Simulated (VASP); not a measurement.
# BN: electric field gradients, 5 variants

BN, P6_3mc (no. 186), 4 atoms in the cell. PBE, electric field gradients; PAW potentials N, B (PBE set).

| Cell | Vzz of B (V/Å²) | Vzz of N (V/Å²) | Time (s) |
|---|---|---|---|
| as given | 0.91 | 4.76 | 5.2 |
| last atom moved along z (Å) = 0.01 | 1.68 | 3.90 | 6.3 |
| last atom moved along z (Å) = 0.02 | 2.45 | 3.06 | 6.5 |
| last atom moved along z (Å) = 0.05 | 4.74 | 0.62 | 6.7 |
| last atom moved along z (Å) = 0.1 | 8.48 | -3.11 | 6.8 |

Limits: rows 2, 3, 4, 5: the N sites differ; the column shows the first in the POSCAR; rows 2, 3, 4, 5: the B sites differ; the column shows the moved one.

## Input of the first row

INCAR:
```
GGA = PE
PREC = Accurate
ENCUT = 600
EDIFF = 1E-7
LREAL = False
LASPH = True
ALGO = Normal
NELM = 120
LWAVE = False
LCHARG = False
ISMEAR = 0
SIGMA = 0.02
KPAR = 4
LEFG = True
QUAD_EFG = 20.44 40.59
```

KPOINTS:
```
k-points
0
Gamma
  11 11 6
```

POSCAR:
```
BN
1.0
    2.5539396017      0.0000000000      0.0000000000
   -1.2769698009      2.2117765748      0.0000000000
    0.0000000000      0.0000000000      4.2268550000
N B
2 2
Direct
    0.3333333333      0.6666666667      0.1252760000
    0.6666666667      0.3333333333      0.6252760000
    0.3333333333      0.6666666667      0.4997240000
    0.6666666667      0.3333333333      0.9997240000
```

Commands:
```
cat potpaw_PBE.64/N/POTCAR potpaw_PBE.64/B/POTCAR > POTCAR
mpirun -np 4 vasp_std > vasp.out
```

VASP 6.6.1 took 5.2 s on 4 cores (Intel Xeon Platinum 8488C (Sapphire Rapids)), a shared host.
